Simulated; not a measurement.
## MnB3C3: a first pass over candidate cells

These are results of DFT PBE, scalar-relativistic, plane waves, PAW, not measurements. Each cell gets a short relaxation within its symmetry: 420 eV, a coarse mesh through Γ, smearing of 0.2 eV, at most 16 steps to 0.08 eV/Å and 0.8 GPa. Magnetic atoms start with parallel moments. Energies are free energies per atom, good to about 0.1 eV/atom between metallic cells, end volumes are rough, and groups of ends are read at 0.1 Å.

The candidates are structure types from databases with the species swapped, cells proposed by chemical analogy and random cells on Wyckoff sites, with guessed sizes. Not shown: 4 further candidates, unfinished, in doubt or set aside.

```
 #                       made from                      sites  V start (Å³/atom)
 1           random sites (P4/mmm)  Mn 1d; B 2g, 1c; C 2h, 1a               10.5
 2             random sites (P4mm)  Mn 1a; B 2c, 1a; C 2c, 1b               12.1
 3            random sites (P-6m2)      Mn 1b; B 2h, 1c; C 3k               12.6
 4           random sites (P6/mmm)      Mn 1a; B 3g; C 2d, 1b               11.1
 5              Mg3BN3 cell (Pmmm)  Mn 1c; B 1a, 2t; C 1f, 2q                8.9
 6             random sites (P4mm)  Mn 1b; B 2c, 1a; C 1a, 2c               11.4
 7     proposed by analogy (Pm-3n)          Mn 2a; B 6d; C 6c                9.1
 8           random sites (P6/mmm)      Mn 1b; B 2e, 1a; C 3f               11.6
 9            Ca3BN3 cell (P4/mmm)  Mn 1b; B 1a, 2h; C 2g, 1c                9.9
10            random sites (P-4m2)  Mn 1c; B 2e, 1a; C 1b, 2g               12.7
11           random sites (P6/mmm)      Mn 1b; B 2d, 1a; C 3f               10.3
12            random sites (P-62m)      Mn 1a; B 3f; C 2c, 1b               11.5
13            random sites (P-6m2)  Mn 1b; B 2g, 1e; C 2h, 1d               10.7
14            random sites (P-6m2)          Mn 1b; B 3j; C 3k               12.3
15           Ce3GaBr3 cell (Pm-3m)          Mn 1b; B 3c; C 3d               10.8
16            LiCu3O3 cell (Pm-3m)          Mn 1b; B 3d; C 3c                9.3
17     proposed by analogy (P-6m2)  Mn 1a; B 1f, 2h; C 1d, 2i                9.1
18  proposed by analogy (P6_3/mcm)          Mn 2b; B 6g; C 6g               10.1
19     proposed by analogy (P-62m)          Mn 1a; B 3g; C 3g               10.1
20           random sites (P6/mmm)      Mn 1b; B 2c, 1a; C 3g               10.6
```

Question: Rank the ends, and say which starts fall together.

Answer: The lowest end has space group P6_3/mcm (No. 193) and 8.3 Å³/atom; only candidate 18 reaches it. The lowest start before relaxing, candidate 18, is that one. 1 other end lies within 0.1 eV/atom of it, so the top isn't resolved yet.

```tsv
#	E start (eV/atom)	E end (eV/atom)	end group	V end (Å³/atom)	finished	same end as
18	0.13	0.00	P6_3/mcm	8.3	yes	-
19	0.13	0.01	P-62m	8.3	yes	-
17	0.23	0.22	P-6m2	9.8	yes	-
7	0.78	0.60	Pm-3n	7.6	yes	-
6	2.72	0.94	P4mm	9.3	yes	-
4	2.51	1.05	P6/mmm	12.3	yes	-
12	2.11	1.08	P-62m	11.4	yes	-
3	2.70	1.16	P-6m2	10.9	yes	-
9	5.24	1.30	P4/mmm	6.6	yes	-
1	2.19	1.30	P4/mmm	6.6	stopped early	9
5	4.15	1.31	P4/mmm	6.7	yes	9
13	2.12	1.34	P-6m2	8.0	yes	-
2	2.63	1.40	P4mm	6.9	yes	-
10	2.53	1.40	P-4m2	7.0	yes	-
14	1.91	1.47	P-6m2	11.4	yes	-
16	1.87	1.74	Pm-3m	7.8	yes	-
20	1.98	1.93	P6/mmm	10.3	yes	-
11	2.56	2.05	P6/mmm	10.5	yes	-
15	2.58	2.34	Pm-3m	8.3	yes	-
8	3.16	2.79	P6/mmm	12.8	yes	-
```

Energies count from the lowest end; groups are read at 0.1 Å. Cells stopped early, at the step cap or the time limit, are upper bounds. Ends are matched loosely, so a merged end can be a slightly distorted copy, and ends listed apart can be strained forms of one structure.

No dispersion correction is applied, so the spacing and binding between layers, chains or molecules are poorly described (P-6m2), and this can change margins and order among such cells. Other magnetic orders may lie lower. The runs shown took about 20 CPU minutes on Arm Neoverse V2, a shared host. Some types were kept out of the candidates beforehand, so the set may lack a known form.
